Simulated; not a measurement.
**FeBiO3 at a changed volume: Contact hyperfine fields**

Cell: a diffraction structure from the COD, relaxed with PBE at fixed cell and then changed (volume scaled by 0.98, ions relaxed).

```cif
data_FeBiO3
_symmetry_space_group_name_H-M 'R3c:H'
_symmetry_Int_Tables_number 161
_cell_length_a 5.5395
_cell_length_b 5.5395
_cell_length_c 13.7595
_cell_angle_alpha 90.000
_cell_angle_beta 90.000
_cell_angle_gamma 120.000
loop_
_atom_site_label
_atom_site_type_symbol
_atom_site_symmetry_multiplicity
_atom_site_Wyckoff_symbol
_atom_site_fract_x
_atom_site_fract_y
_atom_site_fract_z
Fe Fe 6 a 0.6667 0.3333 0.3055
Bi Bi 6 a 0.0000 0.0000 0.1992
O O 18 b 0.0168 0.4346 0.2416
```

One atom of each set is listed; the run and its k-mesh use a cell of 10 atoms with edges of 5.54, 5.54, 5.59 Å.

All values are calculated (DFT, PBE, plane waves and PAW, scalar-relativistic, collinear spin, 420 eV cutoff, Γ-centred 7×8×7 k-points, Fermi–Dirac smearing 0.02 eV), not measured. Start moments as typed (μB): 5 on each Fe, none on the rest. The program fits them to the shells of the files, so those used differ somewhat.

B_c = (2μ₀/3)μB(ρ↑ − ρ↓), with the spin density averaged over the Thomson radius around the nucleus, 7.77 T per e/Å³, positive along the up direction of the run. The valence column is what the valence and semicore waves of the PAW files give as listed; the rest comes from solving these waves and the inner shells again in each spin's potential.

Q: Give the site moments and the Fermi-contact fields.

A: The cell's net moment is 0.00 μB. One atom of each set is listed; on Fe, Bi and O some atoms of the set carry the same values with the opposite sign.

| site | m (μB) | B_c (T) | valence column (T) | rest (T) |
| --- | --- | --- | --- | --- |
| Fe | 3.43 | -34.0 | 36.5 | -70.6 |
| Bi | 0.00 | 10.7 | 10.7 | 0.0 |
| O | 0.07 | 0.7 | 1.6 | -0.9 |

On Fe the field amounts to -9.9 T per μB of the site's moment: core polarisation sets it against the moment.

The moments were started parallel, and the run ended with some of them reversed. At this changed cell the PBE pressure is 6 GPa. The magnetic order is the one that the run reached from its start moments, not necessarily the measured one. Spin–orbit coupling is left out, which matters on Bi. Semilocal functionals underestimate core polarisation, so for a given moment the contact field on a magnetic ion comes out too small, by up to a factor of two. Orbital and dipolar fields are left out; they are small for half-filled shells and for d³ or d⁸ ions in regular octahedra, but can rival the contact field on other open-shell ions. Fields under about 2 T can be off by more than a tenth.

The relaxation (5 steps) took 5.6 min of wall time (21 min of CPU time) and 3.2 GiB at its peak, on 4 threads of Intel Xeon Platinum 8488C (Sapphire Rapids) (x86_64; 8 cores open to the job, memory cap 8.0 GiB, no GPU), a shared host with a load of 0.6 a core.
